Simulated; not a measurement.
**Calculated with an electronic-structure code: NbSe$_{2}$Cl$_{2}$, relaxation**

The command:

```bash
dft run input.yaml --threads 2 --pin off --max-ram 3584MiB --backend cpu --events-out ev --progress --plain --runs-dir out
```

The input file (plane waves):

```yaml
crystal:
  lattice:
    - [6.411306, 0.0, 0.0]
    - [3.205653, -5.663253, 0.0]
    - [2.45617, 0.0, -6.378566]
  atoms:
    - { symbol: Cl, position: [0.4291, 0.5846, 0.2347] }
    - { symbol: Cl, position: [0.9863, 0.5846, 0.7653] }
    - { symbol: Cl, position: [0.5709, 0.4154, 0.7653] }
    - { symbol: Cl, position: [0.0137, 0.4154, 0.2347] }
    - { symbol: Nb, position: [0.1295, 0.741, 0.0] }
    - { symbol: Nb, position: [0.8705, 0.259, 0.0] }
    - { symbol: Se, position: [0.8532, 0.0, 0.3242] }
    - { symbol: Se, position: [0.1468, 0.0, 0.6758] }
    - { symbol: Se, position: [0.6559, 0.0, 0.1477] }
    - { symbol: Se, position: [0.3441, 0.0, 0.8523] }
  symmetry: { tolerance: 0.0003 }
kpoints:
  mp_grid: { grid: [4, 4, 3], shift: [0, 0, 0] }
magnetization:
  spin_polarized: false
scf:
  occupations: { method: cold, width: 0.0924 }
  lower_state_search: "off"
hamiltonian:
  pseudopotentials: { kind: paw }
  xc: pbe
basis:
  ecutwfc: 420
  fft_grid_basis: typed
relax:
  max_steps: 40
  cell: { p_target: 0.0 }
  f_tol: 0.03
output:
  forces: true
  stress: true
  eigenvalues: true
  bader: true
  populations: true
  elf: true
  write_potential: true
  volumetric_format: npy
  dos:
    e_range: [-12, 8]
    de: 0.05
    projected: { site_lists: { Cl: [Cl], Nb: [Nb], Se: [Se] } }
  write_density: true
checkpoint:
  read: saved_state
```

Origin of the cell: a known structure type with other elements, at an estimated volume, so it need not be a known compound.

The saved state is a converged single point of the same cell.

Steps («new basis» is an SCF on plane waves selected anew at the same cell):

```tsv
step	ΔF (meV/atom)	max force component (eV/Å)	P (GPa)	volume (Å³)	SCF iterations	step was
1	0.0	6.346	9.19	231.60	6	accepted
2	-152.4	1.391	-1.06	250.36	16	accepted
3	-171.0	0.740	-0.94	248.85	10	accepted
4	-184.7	0.257	0.21	260.07	8	accepted
5	-187.3	0.058	-0.09	272.83	8	accepted
6	-187.6	0.026	0.01	271.27	7	accepted
7	-187.6	0.014	0.02	270.59	9	accepted
8	-187.6	0.016	0.02	270.62	10	accepted
9	-187.6	0.017	0.02	270.74	7	accepted
10	-187.6	0.014	0.01	270.50	10	accepted
11	-187.6	0.028	-0.02	270.38	10	rejected
12	-187.6	0.001	0.00	270.70	10	accepted
13	-188.6	0.004	0.06	270.70	9	new basis
14	-188.8	0.008	0.06	273.16	7	accepted
15	-189.2	0.021	-0.02	281.91	9	accepted
16	-189.3	0.021	-0.03	281.91	9	new basis
```

Step 1, with forces in eV/Å:

```xyz
10
Lattice="6.411 0.000 0.000 3.206 -5.663 0.000 2.456 0.000 -6.379" Properties=species:S:1:pos:R:3:forces:R:3 pbc="T T T" step=1
Cl    5.202   -3.311   -1.497   -0.080    0.074    0.479
Cl   10.077   -3.311   -4.882    0.080    0.074   -0.479
Cl    6.872   -2.353   -4.882    0.080   -0.074   -0.479
Cl    1.996   -2.353   -1.497   -0.080   -0.074    0.479
Nb    3.206   -4.196    0.000    0.000    1.741    0.000
Nb    6.411   -1.467    0.000    0.000   -1.741    0.000
Se    6.266    0.000   -2.068    5.326    0.000   -4.564
Se    2.601    0.000   -4.311   -5.326    0.000    4.564
Se    4.568    0.000   -0.942   -6.346    0.000    3.251
Se    4.300    0.000   -5.436    6.346    0.000   -3.251
```

Step 2, with forces in eV/Å:

```xyz
10
Lattice="6.598 0.000 -0.011 3.299 -5.761 -0.005 2.539 0.000 -6.590" Properties=species:S:1:pos:R:3:forces:R:3 pbc="T T T" step=2
Cl    5.330   -3.358   -1.359    0.038    0.052   -0.541
Cl   10.405   -3.358   -5.253   -0.038    0.052    0.541
Cl    7.106   -2.403   -5.247   -0.038   -0.052    0.541
Cl    2.031   -2.403   -1.354    0.038   -0.052   -0.541
Nb    3.299   -4.250   -0.005    0.000   -0.579    0.000
Nb    6.598   -1.511   -0.011    0.000    0.579    0.000
Se    6.558    0.000   -2.209   -0.819    0.000    0.757
Se    2.579    0.000   -4.392    0.819    0.000   -0.757
Se    4.565    0.000   -0.862    1.391    0.000   -0.646
Se    4.572    0.000   -5.739   -1.391    0.000    0.646
```

Step 3, with forces in eV/Å:

```xyz
10
Lattice="6.376 0.000 0.002 3.188 -5.775 0.001 2.440 0.000 -6.757" Properties=species:S:1:pos:R:3:forces:R:3 pbc="T T T" step=3
Cl    5.134   -3.303   -1.488   -0.009   -0.007    0.387
Cl   10.059   -3.303   -5.264    0.009   -0.007   -0.387
Cl    6.871   -2.472   -5.266    0.009    0.007   -0.387
Cl    1.946   -2.472   -1.489   -0.009    0.007    0.387
Nb    3.188   -4.261    0.001    0.000   -0.282    0.000
Nb    6.376   -1.514    0.002    0.000    0.282    0.000
Se    6.426    0.000   -2.191   -0.740    0.000    0.600
Se    2.390    0.000   -4.564    0.740    0.000   -0.600
Se    4.432    0.000   -0.933    0.422    0.000   -0.248
Se    4.384    0.000   -5.822   -0.422    0.000    0.248
```

Step 4, with forces in eV/Å:

```xyz
10
Lattice="6.354 0.000 0.022 3.177 -5.784 0.011 2.412 0.000 -7.068" Properties=species:S:1:pos:R:3:forces:R:3 pbc="T T T" step=4
Cl    5.119   -3.319   -1.416    0.036   -0.067   -0.010
Cl   10.001   -3.319   -5.607   -0.036   -0.067    0.010
Cl    6.824   -2.466   -5.618   -0.036    0.067    0.010
Cl    1.942   -2.466   -1.427    0.036    0.067   -0.010
Nb    3.177   -4.285    0.011    0.000   -0.077    0.000
Nb    6.354   -1.500    0.022    0.000    0.077    0.000
Se    6.372    0.000   -2.164   -0.257    0.000    0.187
Se    2.394    0.000   -4.881    0.257    0.000   -0.187
Se    4.412    0.000   -0.926    0.104    0.000   -0.101
Se    4.354    0.000   -6.119   -0.104    0.000    0.101
```

Step 5, with forces in eV/Å:

```xyz
10
Lattice="6.412 0.000 0.022 3.206 -5.773 0.011 2.434 0.000 -7.362" Properties=species:S:1:pos:R:3:forces:R:3 pbc="T T T" step=5
Cl    5.176   -3.339   -1.410    0.015    0.005   -0.009
Cl   10.082   -3.339   -5.908   -0.015    0.005    0.009
Cl    6.876   -2.434   -5.919   -0.015   -0.005    0.009
Cl    1.970   -2.434   -1.421    0.015   -0.005   -0.009
Nb    3.206   -4.275    0.011    0.000   -0.047    0.000
Nb    6.412   -1.498    0.022    0.000    0.047    0.000
Se    6.405    0.000   -2.163   -0.039    0.000    0.058
Se    2.440    0.000   -5.177    0.039    0.000   -0.058
Se    4.463    0.000   -0.927    0.032    0.000    0.008
Se    4.383    0.000   -6.413   -0.032    0.000   -0.008
```

Step 6, with forces in eV/Å:

```xyz
10
Lattice="6.425 0.000 -0.042 3.213 -5.761 -0.021 2.503 0.000 -7.345" Properties=species:S:1:pos:R:3:forces:R:3 pbc="T T T" step=6
Cl    5.172   -3.332   -1.465    0.002    0.000   -0.005
Cl   10.181   -3.332   -5.964   -0.002    0.000    0.005
Cl    6.968   -2.429   -5.943   -0.002    0.000    0.005
Cl    1.960   -2.429   -1.444    0.002    0.000   -0.005
Nb    3.213   -4.265   -0.021    0.000   -0.026    0.000
Nb    6.425   -1.496   -0.042    0.000    0.026    0.000
Se    6.386    0.000   -2.223   -0.005    0.000   -0.002
Se    2.542    0.000   -5.164    0.005    0.000    0.002
Se    4.464    0.000   -0.960    0.009    0.000    0.000
Se    4.464    0.000   -6.427   -0.009    0.000    0.000
```

Step 8, with forces in eV/Å:

```xyz
10
Lattice="6.437 0.000 -0.103 3.218 -5.757 -0.051 2.568 0.000 -7.344" Properties=species:S:1:pos:R:3:forces:R:3 pbc="T T T" step=8
Cl    5.169   -3.330   -1.514   -0.004   -0.001   -0.002
Cl   10.273   -3.330   -6.036    0.004   -0.001    0.002
Cl    7.054   -2.426   -5.985    0.004    0.001    0.002
Cl    1.951   -2.426   -1.462   -0.004    0.001   -0.002
Nb    3.218   -4.261   -0.051    0.000   -0.001    0.000
Nb    6.437   -1.495   -0.103    0.000    0.001    0.000
Se    6.374    0.000   -2.283    0.008    0.000   -0.016
Se    2.631    0.000   -5.164   -0.008    0.000    0.016
Se    4.467    0.000   -0.999   -0.010    0.000   -0.001
Se    4.538    0.000   -6.448    0.010    0.000    0.001
```

Step 9, with forces in eV/Å:

```xyz
10
Lattice="6.434 0.000 -0.115 3.217 -5.758 -0.058 2.580 0.000 -7.355" Properties=species:S:1:pos:R:3:forces:R:3 pbc="T T T" step=9
Cl    5.164   -3.331   -1.524   -0.002   -0.001    0.001
Cl   10.284   -3.331   -6.061    0.002   -0.001   -0.001
Cl    7.067   -2.427   -6.003    0.002    0.001   -0.001
Cl    1.947   -2.427   -1.466   -0.002    0.001    0.001
Nb    3.217   -4.263   -0.058    0.000    0.006    0.000
Nb    6.434   -1.495   -0.115    0.000   -0.006    0.000
Se    6.368    0.000   -2.296    0.010    0.000   -0.014
Se    2.645    0.000   -5.174   -0.010    0.000    0.014
Se    4.464    0.000   -1.009   -0.017    0.000    0.003
Se    4.550    0.000   -6.460    0.017    0.000   -0.003
```

Step 15, with forces in eV/Å:

```xyz
10
Lattice="6.432 0.000 -0.159 3.216 -5.756 -0.080 2.623 0.000 -7.680" Properties=species:S:1:pos:R:3:forces:R:3 pbc="T T T" step=15
Cl    5.154   -3.333   -1.560    0.002    0.013    0.011
Cl   10.334   -3.333   -6.439   -0.002    0.013   -0.011
Cl    7.117   -2.422   -6.359   -0.002   -0.013   -0.011
Cl    1.937   -2.422   -1.480    0.002   -0.013    0.011
Nb    3.216   -4.261   -0.080    0.000   -0.021    0.000
Nb    6.432   -1.495   -0.159    0.000    0.021    0.000
Se    6.357    0.000   -2.342   -0.009    0.000    0.009
Se    2.698    0.000   -5.497    0.009    0.000   -0.009
Se    4.456    0.000   -1.048    0.010    0.000    0.006
Se    4.599    0.000   -6.792   -0.010    0.000   -0.006
```

Step 16, with forces in eV/Å:

```xyz
10
Lattice="6.432 0.000 -0.159 3.216 -5.756 -0.080 2.623 0.000 -7.680" Properties=species:S:1:pos:R:3:forces:R:3 pbc="T T T" step=16
Cl    5.154   -3.333   -1.560    0.002    0.013    0.011
Cl   10.334   -3.333   -6.439   -0.002    0.013   -0.011
Cl    7.117   -2.422   -6.359   -0.002   -0.013   -0.011
Cl    1.937   -2.422   -1.480    0.002   -0.013    0.011
Nb    3.216   -4.261   -0.080    0.000   -0.021    0.000
Nb    6.432   -1.495   -0.159    0.000    0.021    0.000
Se    6.357    0.000   -2.342   -0.010    0.000    0.009
Se    2.698    0.000   -5.497    0.010    0.000   -0.009
Se    4.456    0.000   -1.048    0.010    0.000    0.006
Se    4.599    0.000   -6.792   -0.010    0.000   -0.006
```

| Item | Value |
| --- | --- |
| Free energy lowered by | 189.3 meV/atom |
| Volume change | 21.72 % |
| Final pressure | -0.03 GPa |
| Relaxation steps listed | 16 |
| Gap on the mesh | 1.05 eV |

Caveats: no dispersion correction, so spacings can come out too large where layers or molecules are weakly bound; the given cell is far from equilibrium, with atoms too close or a volume far off; the relaxation held the start's symmetry, so the end may be a saddle point.

The run took 590 s of wall time on 2 CPU thread(s) of a shared host, from a saved density.
